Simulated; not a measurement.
Relaxing beryllium (A15)

Method: DFT, PBE, plane waves (420 eV) with PAW, scalar-relativistic.

k-point mesh 6×6×6, Fermi-Dirac smearing 0.1 eV, no spin polarisation. Cell and atoms relax.

Starting structure:

```
Be
1.0
     4.01869    0.00000    0.00000
     0.00000    4.01869    0.00000
     0.00000    0.00000    4.01869
Be
8
Cartesian
  0.0000 0.0000 0.0000
  2.0093 2.0093 2.0093
  1.0047 0.0000 2.0093
  3.0140 0.0000 2.0093
  2.0093 1.0047 0.0000
  2.0093 3.0140 0.0000
  0.0000 2.0093 1.0047
  0.0000 2.0093 3.0140
```

Task: The pressure at the start is -0.5 GPa. By how much does the volume change?

Result: From 8.11 to 8.08 Å³ per atom, -0.5 %. The final cell has a = 4.013 Å.

Task: How much energy does the relaxation gain?

Result: 0.1 meV per atom.

Path of the relaxation (the plane waves are chosen anew near the end, which can shift the energy a little):

```tsv
step	E − E(final) (meV/atom)	V (Å³/atom)	P (GPa)	max force (eV/Å)
0	0.06	8.113	-0.52	0.000
1	0.01	8.092	-0.22	0.000
2	-0.01	8.076	0.00	0.000
3	0.00	8.076	0.00	0.000
```

The PBE relaxation behind this (8 atoms in its input) took 3.9 s on 2 threads (processor not recorded). The program was a development build.
